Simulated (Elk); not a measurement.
# Ba: other settings in Elk

How much does the result for Ba hang on the settings? Changed: nxlo 1, epspot 1e-07. The runs shown use Elk.

Program: Elk 11.2.3 with local patches. Level of theory: DFT, PBE, all-electron APW+lo, core hole, Dirac cores, scalar-relativistic bands. These are calculated values, not measurements.

### 1 The structure to begin with

Symmetry: Im-3m, No. 229, cubic system. The conventional cell has a = 5.025 Å, b = 5.025 Å, c = 5.025 Å, α = 90.00°, β = 90.00°, γ = 90.00°. Ba (site symmetry m-3m) is surrounded by 8 Ba at 4.35 Å.

Coordinates:

```cif
data_structure
_symmetry_space_group_name_H-M 'P 1'
_symmetry_Int_Tables_number 1
_cell_length_a 5.0250
_cell_length_b 5.0250
_cell_length_c 5.0250
_cell_angle_alpha 90.000
_cell_angle_beta 90.000
_cell_angle_gamma 90.000
_cell_volume 126.88
loop_
_atom_site_label
_atom_site_type_symbol
_atom_site_fract_x
_atom_site_fract_y
_atom_site_fract_z
_atom_site_occupancy
Ba1 Ba 0.00000 0.00000 0.00000 1
Ba2 Ba 0.50000 0.50000 0.50000 1
```

Elk's input and logs are in atomic units (hartree, bohr).

Atoms are numbered in the order of the input: Ba1, Ba2.

### 2 Reference

Contents of elk.in:

```
tasks
  0
  10

xctype
  20

rgkmax
  7.0

gmaxvr
  12.0

lmaxapw
  8

lmaxo
  6

lmaxi
  3

nrmtscf
  1.5

nempty
  10

epspot
  1e-06

epsengy
  1e-05

maxscl
  120

lradstp
  4

swidth
  0.003

sppath
  './'

avec
  9.49586403161 0.00000000000 0.00000000000
  0.00000000000 9.49586403161 0.00000000000
  0.00000000000 0.00000000000 9.49586403161

atoms
  2
  'Ba_h1.in'
  1
  0.000000000000 0.000000000000 0.000000000000   0.000 0.000 0.000
  'Ba.in'
  1
  0.500000000000 0.500000000000 0.500000000000   0.000 0.000 0.000

ngridk
  5 5 5

wplot
  150 100 1
  -0.45 0.75
```

Contents of Ba_h1.in:

```
 'Ba_h1'    : spsymb
 'barium'                                   : spname
  -56.0000    : spzn
   250331.8071                              : spmass
  0.267261E-06    3.0800    58.1865    700    : rminsp, rmt, rmaxsp, nrmt
  19    : nstsp
   1   0   1   2.00000  T    : nsp, lsp, ksp, occsp, spcore
   2   0   1   2.00000  T
   2   1   1   2.00000  T
   2   1   2   4.00000  T
   3   0   1   2.00000  T
   3   1   1   2.00000  T
   3   1   2   3.00000  T
   3   2   2   4.00000  T
   3   2   3   6.00000  T
   4   0   1   2.00000  T
   4   1   1   2.00000  T
   4   1   2   4.00000  T
   4   2   2   4.00000  F
   4   2   3   6.00000  F
   5   0   1   2.00000  F
   5   1   1   2.00000  F
   5   1   2   4.00000  F
   6   0   1   2.00000  F
   6   1   1   1.00000  F
   1                                        : apword
    0.1500   0  F                           : apwe0, apwdm, apwve
   0                                        : nlx
  7    : nlorb
   0   2                                    : lorbl, lorbord
    0.1500   0  F                           : lorbe0, lorbdm, lorbve
    0.1500   1  F
   1   2                                    : lorbl, lorbord
    0.1500   0  F                           : lorbe0, lorbdm, lorbve
    0.1500   1  F
   2   2                                    : lorbl, lorbord
    0.1500   0  F                           : lorbe0, lorbdm, lorbve
    0.1500   1  F
   2   2                                    : lorbl, lorbord
    0.1500   0  F                           : lorbe0, lorbdm, lorbve
   -3.2515   0  T
   0   2                                    : lorbl, lorbord
    0.1500   0  F                           : lorbe0, lorbdm, lorbve
   -1.2408   0  T
   1   2                                    : lorbl, lorbord
    0.1500   0  F                           : lorbe0, lorbdm, lorbve
   -0.6670   0  T
   3   2
    0.5000   0  F
    0.5000   1  F
```

Contents of Ba.in:

```
 'Ba'                                       : spsymb
 'barium'                                   : spname
  -56.0000                                  : spzn
   250331.8071                              : spmass
  0.267261E-06    3.0800    58.1865    700    : rminsp, rmt, rmaxsp, nrmt
  18                                        : nstsp
   1   0   1   2.00000  T                   : nsp, lsp, ksp, occsp, spcore
   2   0   1   2.00000  T
   2   1   1   2.00000  T
   2   1   2   4.00000  T
   3   0   1   2.00000  T
   3   1   1   2.00000  T
   3   1   2   4.00000  T
   3   2   2   4.00000  T
   3   2   3   6.00000  T
   4   0   1   2.00000  T
   4   1   1   2.00000  T
   4   1   2   4.00000  T
   4   2   2   4.00000  F
   4   2   3   6.00000  F
   5   0   1   2.00000  F
   5   1   1   2.00000  F
   5   1   2   4.00000  F
   6   0   1   2.00000  F
   1                                        : apword
    0.1500   0  F                           : apwe0, apwdm, apwve
   0                                        : nlx
  7    : nlorb
   0   2                                    : lorbl, lorbord
    0.1500   0  F                           : lorbe0, lorbdm, lorbve
    0.1500   1  F
   1   2                                    : lorbl, lorbord
    0.1500   0  F                           : lorbe0, lorbdm, lorbve
    0.1500   1  F
   2   2                                    : lorbl, lorbord
    0.1500   0  F                           : lorbe0, lorbdm, lorbve
    0.1500   1  F
   2   2                                    : lorbl, lorbord
    0.1500   0  F                           : lorbe0, lorbdm, lorbve
   -3.2515   0  T
   0   2                                    : lorbl, lorbord
    0.1500   0  F                           : lorbe0, lorbdm, lorbve
   -1.2408   0  T
   1   2                                    : lorbl, lorbord
    0.1500   0  F                           : lorbe0, lorbdm, lorbve
   -0.6670   0  T
   3   2
    0.5000   0  F
    0.5000   1  F
```

The run is started by

```console
OMP_NUM_THREADS=1 elk
```

The last loop of INFO.OUT:

```text
┌──────────────────┐
│ Loop number : 23 │
└──────────────────┘

Energies :
 Fermi                       :     0.12536154065990
 sum of occupied eigenvalues :     -10051.385424400
 electron kinetic            :      17337.477833970
 core electron kinetic       :      16783.668262798
 Coulomb                     :     -33183.599047072
 Coulomb potential           :     -26873.837688602
 nuclear-nuclear             :     -1201.8533605452
 electron-nuclear            :     -37106.736433702
 Hartree                     :      5124.9907471750
 Madelung                    :     -19746.680202771
 xc potential                :     -515.02556976755
 exchange                    :     -388.34914150862
 correlation                 :     -6.0770254186028
 electron entropic           :    -0.73547865417522E-02
 total energy                :     -16240.554734816

Density of states at Fermi energy :    208.8373354
 (states/Hartree/unit cell)

Estimated indirect band gap :   0.2181675300E-02
 from k-point 10 to k-point 8
Estimated direct band gap   :   0.6260435150E-02
 at k-point 10

Charges :
 core                        :    71.00000000
 valence                     :    41.00000000
 interstitial                :    4.076742682
 muffin-tins (core leakage)
  species : 1 (Ba_h1)
   atom 1                    :    53.88545275     ( -0.4385162953E-06)
  species : 2 (Ba)
   atom 1                    :    54.03780457     ( -0.1228633337E-06)
 total in muffin-tins        :    107.9232573
 total calculated charge     :    112.0000377
 total charge                :    112.0000000
 error                       :   0.3767686393E-04

┌──────────────────────────────┐
│ Self-consistent loop stopped │
└──────────────────────────────┘

Wrote STATE.OUT
```

Wall time 27 s (1 thread of Arm Neoverse N1, shared host); peak memory 0.07 GiB.

In short: no gap.

### 3 With nxlo 1, epspot 1e-07

elk.in, as its differences from that of step 2:

```diff
@@ -2,3 +2,2 @@
   0
-  10
 
@@ -29,3 +28,3 @@
 epspot
-  1e-06
+  1e-07
 
@@ -42,2 +41,5 @@
   0.003
+
+nxlo
+  1
 
@@ -62,5 +64 @@
   5 5 5
-
-wplot
-  150 100 1
-  -0.45 0.75
```

Ba_h1.in is that of step 2.

Ba.in is that of step 2.

The run is started by

```console
OMP_NUM_THREADS=1 elk
```

On the terminal:

```text
┌─────────────────────────────────┐
│ Elk code version 11.2.3 started │
└─────────────────────────────────┘

Info(readinput): the functional depends on the density's gradient
 twice the muffin-tin radial points are taken where nrmtscf is not given

┌──────────────────┐
│ Current task : 0 │
└──────────────────┘

┌──────────────────┐
│ Elk code stopped │
└──────────────────┘
```

INFO.OUT:

```text
┌─────────────────────────┐
│ Elk code version 11.2.3 │
└─────────────────────────┘

All units are atomic (Hartree, Bohr, etc.)

┌─────────────────────────────────────────────────┐
│ Ground-state run starting from atomic densities │
└─────────────────────────────────────────────────┘

Lattice vectors :
   9.495864032       0.000000000       0.000000000
   0.000000000       9.495864032       0.000000000
   0.000000000       0.000000000       9.495864032

Reciprocal lattice vectors :
  0.6616759977       0.000000000       0.000000000
   0.000000000      0.6616759977       0.000000000
   0.000000000       0.000000000      0.6616759977

Unit cell volume      :    856.2556740
Brillouin zone volume :   0.2896917603

Muffin-tin inner radius fraction :   0.1000000000E-01

Nuclei treated as point charges

Species : 1 (Ba_h1)
 parameters loaded from : Ba_h1.in
 name : barium
 nuclear charge    :   -56.00000000
 electronic charge :    56.00000000
 atomic mass :    250331.8071
 muffin-tin radius :    3.080000000
 number of radial points in muffin-tin :   1049
 inner part over the whole radius :   0.9624698899E-02
 number on inner part of muffin-tin    :    757
 approximate nuclear radius :   0.9171481901E-04
 number of mesh points to nuclear radius :    394
 atomic positions (lattice), magnetic fields (Cartesian) :
  1 :   0.00000000  0.00000000  0.00000000    0.00000000  0.00000000  0.00000000

Species : 2 (Ba)
 parameters loaded from : Ba.in
 name : barium
 nuclear charge    :   -56.00000000
 electronic charge :    56.00000000
 atomic mass :    250331.8071
 muffin-tin radius :    3.080000000
 number of radial points in muffin-tin :   1049
 inner part over the whole radius :   0.9624698899E-02
 number on inner part of muffin-tin    :    757
 approximate nuclear radius :   0.9171481901E-04
 number of mesh points to nuclear radius :    394
 atomic positions (lattice), magnetic fields (Cartesian) :
  1 :   0.50000000  0.50000000  0.50000000    0.00000000  0.00000000  0.00000000

Total number of atoms per unit cell :    2
Total muffin-tin volume :    244.7770827
 ratio of muffin-tin to unit cell volume :   0.2858691511

Spin treatment :
 spin-unpolarised

Number of Bravais lattice symmetries :   48
Number of crystal symmetries         :   48
Crystal has inversion symmetry
Real symmetric eigensolver will be used

k-point grid :      5     5     5
k-point offset :    0.000000000       0.000000000       0.000000000
k-point set is reduced with full crystal symmetry group
Total number of k-points :       10

Muffin-tin radius times maximum |G+k| :    7.000000000
 using average radius
Maximum |G+k| for APW functions       :    2.272727273
Maximum (1/2)|G+k|²                   :    2.582644628
Maximum |G| for potential and density :    12.00000000
Constant for pseudocharge density :    9
 order of it for each species :   16  16
 order of it for pair densities of each species (exact exchange by exxq0 0: 16) :   10  10
Radial integration step length :    4

G-vector grid sizes :     40    40    40
Number of G-vectors :    24885

Maximum angular momentum used for
 APW functions            :    8
 outer part of muffin-tin :    6
 inner part of muffin-tin :    3

Total nuclear charge    :   -112.0000000
Total core charge       :    71.00000000
Total valence charge    :    41.00000000
Total excess charge     :    0.000000000
Total electronic charge :    112.0000000

Effective Wigner radius, rₛ :    1.222078049

Number of empty states         :     20
Total number of valence states :     41
Total number of core states    :     72

Third-order local-orbitals added for an l without core states : T
Total number of local-orbitals :     82

Exchange-correlation functional :     20     0     0
 Perdew-Burke-Ernzerhof, Phys. Rev. Lett. 77, 3865 (1996)
 gradient requirement :    1
 generalised gradient approximation (GGA)

Smearing type :    3
 Fermi-Dirac
Smearing width :   0.3000000000E-02
Effective electronic temperature (K) :    947.3250744

Mixing type :    3
 Broyden mixing, J. Phys. A: Math. Gen. 17, L317 (1984)

Kohn-Sham potential initialised from atomic data

┌──────────────────────────────┐
│ Self-consistent loop started │
└──────────────────────────────┘

┌─────────────────┐
│ Loop number : 1 │
└─────────────────┘

Energies :
 Fermi                       :    -0.46087713103588E-01
 sum of occupied eigenvalues :     -10065.480896432
 electron kinetic            :      17396.284692352
 core electron kinetic       :      16783.335843817
 Coulomb                     :     -33232.287360624
 Coulomb potential           :     -26743.919053900
 nuclear-nuclear             :     -1201.8533605452
 electron-nuclear            :     -37334.450460744
 Hartree                     :      5304.0164606653
 Madelung                    :     -19860.327833674
 xc potential                :     -717.84653488382
 exchange                    :     -393.71112136585
 correlation                 :     -6.1950484414231
 electron entropic           :    -0.27369636953457E-01
 total energy                :     -16235.936207717

Density of states at Fermi energy :    1070.118429
 (states/Hartree/unit cell)

Estimated indirect band gap :   0.3635729472
 from k-point 6 to k-point 1
Estimated direct band gap   :   0.3639513101
 at k-point 1

Charges :
 core                        :    71.00000000
 valence                     :    41.00000000
 interstitial                :   0.8119078411
 muffin-tins (core leakage)
  species : 1 (Ba_h1)
   atom 1                    :    57.66471534     ( -0.4868149119E-06)
  species : 2 (Ba)
   atom 1                    :    53.52337682     ( -0.1101648550E-06)
 total in muffin-tins        :    111.1880922
 total calculated charge     :    112.0000014
 total charge                :    112.0000000
 error                       :   0.1448214690E-05

┌─────────────────┐
│ Loop number : 2 │
└─────────────────┘

Energies :
 Fermi                       :    -0.26797478632966E-01
 sum of occupied eigenvalues :     -10063.774400592
 electron kinetic            :      17377.529316894
 core electron kinetic       :      16773.095754878
 Coulomb                     :     -33229.398149261
 Coulomb potential           :     -26749.495215716
 nuclear-nuclear             :     -1201.8533605452
 electron-nuclear            :     -37323.093398959
 Hartree                     :      5295.5486102423
 Madelung                    :     -19854.650541403
 xc potential                :     -691.80850176893
 exchange                    :     -393.44848650341
 correlation                 :     -6.1869358691540
 electron entropic           :    -0.27434915586838E-01
 total energy                :     -16251.531689656

Density of states at Fermi energy :    1067.540536
 (states/Hartree/unit cell)

Estimated indirect band gap :   0.5921764876E-02
 from k-point 2 to k-point 3
Estimated direct band gap   :   0.6533179103E-02
 at k-point 2

Charges :
 core                        :    71.00000000
 valence                     :    41.00000000
 interstitial                :   0.9183699226
 muffin-tins (core leakage)
  species : 1 (Ba_h1)
   atom 1                    :    57.54779040     ( -0.4765234891E-06)
  species : 2 (Ba)
   atom 1                    :    53.53383967     ( -0.1109829739E-06)
 total in muffin-tins        :    111.0816301
 total calculated charge     :    111.9999944
 total charge                :    112.0000000
 error                       :   0.5646977229E-05

RMS change in Kohn-Sham potential (target) :    2.063078860     (  0.1000000000E-06)
Absolute change in total energy (target)   :    15.59548194     (  0.1000000000E-04)

[... loops left out ...]

┌──────────────────┐
│ Loop number : 23 │
└──────────────────┘

Energies :
 Fermi                       :     0.12536262204701
 sum of occupied eigenvalues :     -10051.385274497
 electron kinetic            :      17337.477842712
 core electron kinetic       :      16783.668242618
 Coulomb                     :     -33183.599061974
 Coulomb potential           :     -26873.837551671
 nuclear-nuclear             :     -1201.8533605452
 electron-nuclear            :     -37106.736521245
 Hartree                     :      5124.9908198161
 Madelung                    :     -19746.680286138
 xc potential                :     -515.02556553803
 exchange                    :     -388.34914049360
 correlation                 :     -6.0770260822783
 electron entropic           :    -0.73549584842722E-02
 total energy                :     -16240.554740796

Density of states at Fermi energy :    208.8424679
 (states/Hartree/unit cell)

Estimated indirect band gap :   0.2182395787E-02
 from k-point 10 to k-point 8
Estimated direct band gap   :   0.6259837933E-02
 at k-point 10

Charges :
 core                        :    71.00000000
 valence                     :    41.00000000
 interstitial                :    4.076755193
 muffin-tins (core leakage)
  species : 1 (Ba_h1)
   atom 1                    :    53.88544619     ( -0.4385146468E-06)
  species : 2 (Ba)
   atom 1                    :    54.03779862     ( -0.1228656572E-06)
 total in muffin-tins        :    107.9232448
 total calculated charge     :    112.0000373
 total charge                :    112.0000000
 error                       :   0.3728097910E-04

RMS change in Kohn-Sham potential (target) :   0.1972993431E-07 (  0.1000000000E-06)
Absolute change in total energy (target)   :   0.2739143383E-06 (  0.1000000000E-04)

Convergence targets achieved

┌──────────────────┐
│ Loop number : 24 │
└──────────────────┘

Energies :
 Fermi                       :     0.12536260651043
 sum of occupied eigenvalues :     -10051.385276515
 electron kinetic            :      17337.477840702
 core electron kinetic       :      16783.668241293
 Coulomb                     :     -33183.599061563
 Coulomb potential           :     -26873.837552296
 nuclear-nuclear             :     -1201.8533605452
 electron-nuclear            :     -37106.736519939
 Hartree                     :      5124.9908189212
 Madelung                    :     -19746.680285415
 xc potential                :     -515.02556492157
 exchange                    :     -388.34914047408
 correlation                 :     -6.0770260832545
 electron entropic           :    -0.73549582555610E-02
 total energy                :     -16240.554742376

Density of states at Fermi energy :    208.8424601
 (states/Hartree/unit cell)

Estimated indirect band gap :   0.2182394519E-02
 from k-point 10 to k-point 8
Estimated direct band gap   :   0.6259836257E-02
 at k-point 10

Charges :
 core                        :    71.00000000
 valence                     :    41.00000000
 interstitial                :    4.076755220
 muffin-tins (core leakage)
  species : 1 (Ba_h1)
   atom 1                    :    53.88544616     ( -0.4385145758E-06)
  species : 2 (Ba)
   atom 1                    :    54.03779862     ( -0.1228645630E-06)
 total in muffin-tins        :    107.9232448
 total calculated charge     :    112.0000373
 total charge                :    112.0000000
 error                       :   0.3728095389E-04

┌──────────────────────────────┐
│ Self-consistent loop stopped │
└──────────────────────────────┘

Wrote STATE.OUT
```

Wall time 21 s (1 thread of Arm Neoverse N1, shared host); peak memory 0.07 GiB.

In short: no gap.

### 4 Comparison

| run | total energy (Ha) | sphere charge Ba1 (e) |
| --- | --- | --- |
| reference (PBE) | -16240.5547 | 53.885 |
| changed (PBE) | -16240.5547 | 53.885 |

### 5 What came out

| quantity | value |
| --- | --- |
| change of total energy | -0.1 meV/atom |
| largest change of a sphere charge | under 0.001 e |
| gap | none → none |

The total energy moves by -0.1 meV/atom. Sphere charges move by at most 0.001 e. More than one setting changed, so the shift can have more than one cause.
